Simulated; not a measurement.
**V started on a Si site in β-Si3N4, 42 atoms, charge 0**

The calculation used an electronic-structure code, DFT, PBEsol, PAW, plane waves.

Command:

```sh
dft run in.yaml --threads 8 --pin off --max-ram 15200MiB --runs-dir r --events-out ev --progress --plain
```

The input less its lattice and atoms (starting moments on atoms near the defect: 1 μB in all):

```yaml
crystal:
  symmetry: { detect: false }
kpoints:
  mp_grid: { grid: [1, 1, 1], shift: [0.25, 0.25, 0.25] }
hamiltonian:
  xc: pbesol
magnetization:
  spin_polarized: true
scf:
  occupations: { method: fermi_dirac, width: 0.01 }
relax:
  f_tol: 0.03
  max_steps: 80
  escape_saddle: false
  adjacent_minimum: "off"
output:
  forces: true
  eigenvalues: true
  populations: true
```

Start:

```xyz
42
Lattice="7.6247 0.0000 0.0000 -3.8124 6.6032 0.0000 0.0000 0.0000 8.7313" Properties=species:S:1:pos:R:3 pbc="T T T"
Si   -1.6308    5.0838    0.7833
Si   -1.6100    5.0476    3.6041
Si   -1.5831    5.0807    6.5295
Si    0.2103    2.6681    0.7268
Si    0.2454    2.6737    6.5491
Si    1.3550    5.4800    0.7480
Si    1.3503    5.4267    3.6396
Si    1.3757    5.4469    6.5687
Si    5.3945    1.5273    2.1962
Si    5.3982    1.5467    5.1119
Si    5.4327    1.5576    7.9923
Si    3.6095    3.8929    2.1917
Si    3.6096    3.9303    5.1001
Si    3.6157    3.9581    8.0172
Si    2.4104    1.1315    2.1586
Si    2.4118    1.1261    5.1006
Si    2.4173    1.1216    7.9923
V     0.2444    2.6688    3.6416
N    -0.0247    4.3851    0.7446
N     0.0164    4.4360    3.6206
N     0.0152    4.4264    6.5330
N     3.7917    2.2003    2.1737
N     3.8047    2.2047    5.1111
N     3.8412    2.1783    7.9902
N     2.3815    0.1796    0.7342
N     2.4090    0.2107    3.6276
N     2.3945    0.2186    6.5548
N     6.2730    1.9703    0.7428
N     6.2529    1.9692    3.6081
N     6.2564    1.9826    6.5433
N     2.8036    4.4372    0.7281
N     2.7461    4.4254    3.6174
N     2.7798    4.4086    6.5764
N     1.4175    6.4052    2.1923
N     1.3970    6.3957    5.0990
N     1.4150    6.3891    8.0077
N    -2.4270    4.6336    2.1648
N    -2.4021    4.6150    5.1125
N    -2.4536    4.6241    7.9983
N     1.0504    2.1500    2.2068
N     0.9985    2.1784    5.0923
N     1.0506    2.1668    7.9886
```

Steps:

```
 step  energy less the first (eV)  largest force component (eV/Å)
start                       0.000                           4.071
    1                      -0.979                           2.245
    2                      -1.422                           0.331
    3                      -1.433                           0.071
    4                      -1.434                           0.017
```

A structure on the way, about -1.42 eV from the start:

```xyz
42
Lattice="7.6247 0.0000 0.0000 -3.8124 6.6032 0.0000 0.0000 0.0000 8.7313" Properties=species:S:1:pos:R:3 pbc="T T T"
Si   -1.6080    5.0484    0.7301
Si   -1.6166    5.0907    3.6394
Si   -1.6061    5.0438    6.5522
Si    0.2080    2.6822    0.6954
Si    0.2129    2.6759    6.5844
Si    1.3693    5.4488    0.7217
Si    1.3946    5.4939    3.6417
Si    1.3634    5.4477    6.5588
Si    5.4142    1.5339    2.1747
Si    5.4121    1.5344    5.1065
Si    5.3939    1.5366    8.0031
Si    3.5753    3.9151    2.1797
Si    3.5786    3.9191    5.1006
Si    3.5782    3.9170    8.0055
Si    2.4639    1.1364    2.1628
Si    2.4677    1.1329    5.1124
Si    2.4372    1.1335    8.0009
V     0.3034    2.6806    3.6384
N    -0.0086    4.3945    0.7224
N    -0.0064    4.4986    3.6444
N    -0.0074    4.3857    6.5543
N     3.8217    2.2051    2.1777
N     3.8207    2.2074    5.1015
N     3.7976    2.2003    8.0003
N     2.4367    0.1699    0.7199
N     2.3598    0.2240    3.6363
N     2.4356    0.1649    6.5565
N     6.2460    1.9865    0.7167
N     6.2158    1.9503    3.6420
N     6.2506    1.9834    6.5606
N     2.7709    4.4201    0.7284
N     2.7647    4.4137    3.6422
N     2.7690    4.4244    6.5511
N     1.4140    6.4095    2.1621
N     1.4143    6.4102    5.1193
N     1.3899    6.4051    8.0062
N    -2.4603    4.6284    2.1896
N    -2.4600    4.6288    5.0892
N    -2.4546    4.6119    8.0081
N     1.0836    2.1644    2.0666
N     1.0834    2.1546    5.2094
N     1.0257    2.1471    8.0063
```

End:

```xyz
42
Lattice="7.6247 0.0000 0.0000 -3.8124 6.6032 0.0000 0.0000 0.0000 8.7313" Properties=species:S:1:pos:R:3 pbc="T T T"
Si   -1.6100    5.0481    0.7263
Si   -1.6323    5.0875    3.6399
Si   -1.6103    5.0488    6.5532
Si    0.2131    2.6802    0.6927
Si    0.2119    2.6793    6.5854
Si    1.3647    5.4497    0.7245
Si    1.3868    5.4902    3.6404
Si    1.3642    5.4497    6.5561
Si    5.4175    1.5392    2.1791
Si    5.4171    1.5389    5.1000
Si    5.4006    1.5360    8.0054
Si    3.5764    3.9136    2.1786
Si    3.5763    3.9144    5.0998
Si    3.5740    3.9123    8.0048
Si    2.4681    1.1328    2.1615
Si    2.4665    1.1340    5.1157
Si    2.4353    1.1329    8.0045
V     0.3199    2.6850    3.6372
N    -0.0092    4.3912    0.7234
N    -0.0153    4.4929    3.6434
N    -0.0100    4.3907    6.5586
N     3.8214    2.2039    2.1772
N     3.8208    2.2044    5.1008
N     3.8015    2.1971    8.0049
N     2.4354    0.1689    0.7188
N     2.3712    0.2221    3.6387
N     2.4370    0.1697    6.5588
N     6.2488    1.9892    0.7202
N     6.2277    1.9528    3.6400
N     6.2469    1.9900    6.5595
N     2.7657    4.4189    0.7267
N     2.7461    4.3951    3.6394
N     2.7657    4.4201    6.5525
N     1.4175    6.4110    2.1676
N     1.4175    6.4111    5.1128
N     1.4000    6.4035    8.0060
N    -2.4659    4.6303    2.1840
N    -2.4663    4.6313    5.0949
N    -2.4596    4.6092    8.0051
N     1.0904    2.1645    2.0643
N     1.0868    2.1630    5.2124
N     1.0305    2.1560    8.0046
```

The run converged.

Time: 9.6 s of wall time on 8 threads of an EPYC 9R45 processor, on a host shared with other runs; peak host memory 1.1 GiB.

Problem. How much energy did the relaxation gain, and which atom moved most?

Solution. 1.43 eV in 4 steps, from a start with small random displacements; atom 41 (N) moved 0.15 Å, the median atom 0.04 Å (drift of the whole cell removed).

The moment started at 1 μB and ended at 1.0 μB; no other spin state is shown. The one k point has no symmetry partners, which can distort the end along one axis.
